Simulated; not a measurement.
Single points with r2SCAN, PAW, spin-restricted, at the geometries given.

Question: Rank them by the largest positive Bader charge, smallest first.
A.
K2ReAg (500 eV, 6×6×6 mesh on the cell that ran, as a rule the primitive one, fermi-dirac 0.1 eV)
Space group C222_1 (No. 20). a = 8.078 Å, b = 10.180 Å, c = 6.102 Å, α = 90.00°, β = 90.00°, γ = 90.00°
| atom | site | symmetry | x | y | z |
| --- | --- | --- | --- | --- | --- |
| Re | 4a | 2.. | 0.7302 | 0.5000 | 0.5000 |
| Ag | 4b | .2. | 0.0000 | 0.4960 | 0.7500 |
| K | 8c | 1 | 0.8510 | 0.8270 | 0.4870 |
B.
CaCdSb (500 eV, 8×8×3 mesh on the cell that ran, as a rule the primitive one, fermi-dirac 0.1 eV)
```cif
data_structure
_symmetry_space_group_name_H-M 'P-6m2'
_symmetry_Int_Tables_number 187
_cell_length_a 5.1091
_cell_length_b 5.1091
_cell_length_c 11.3824
_cell_angle_alpha 90.000
_cell_angle_beta 90.000
_cell_angle_gamma 120.000
_cell_volume 257.31
loop_
_atom_site_label
_atom_site_type_symbol
_atom_site_symmetry_multiplicity
_atom_site_Wyckoff_symbol
_atom_site_fract_x
_atom_site_fract_y
_atom_site_fract_z
_atom_site_occupancy
Ca1 Ca 2 g 0.00000 0.00000 0.33420 1
Ca2 Ca 1 a 0.00000 0.00000 0.00000 1
Cd1 Cd 2 h 0.33333 0.66667 0.20800 1
Cd2 Cd 1 f 0.66667 0.33333 0.50000 1
Sb1 Sb 2 i 0.66667 0.33333 0.15330 1
Sb2 Sb 1 d 0.33333 0.66667 0.50000 1
```
C.
CaZr (500 eV, 7×6×6 mesh on the cell that ran, as a rule the primitive one, fermi-dirac 0.1 eV)
Space group P2/c (No. 13). a = 5.160 Å, b = 6.241 Å, c = 5.425 Å, α = 90.00°, β = 90.33°, γ = 90.00°
```
atom  site  symmetry       x       y       z
  Zr    2e         2  0.0000  0.8180  0.7500
  Ca    2f         2  0.5000  0.3200  0.7500
```

Answer: A (+0.69 e), C (+1.11 e), B (+1.39 e).

Origins: CaZr, a known structure type with other elements, at an estimated volume; CaCdSb, a known structure type with other elements, at an estimated volume; K2ReAg, a known structure type with other elements, at an estimated volume. Caveats for one or more cells: many states at the Fermi level without spin polarisation, so a magnetic state may lie lower.

Cost: 3 timed runs behind this (inputs of 4 to 9 atoms) needed 78 s to 3.6 min of wall time each, on one thread (processor not recorded). The program was a development build.
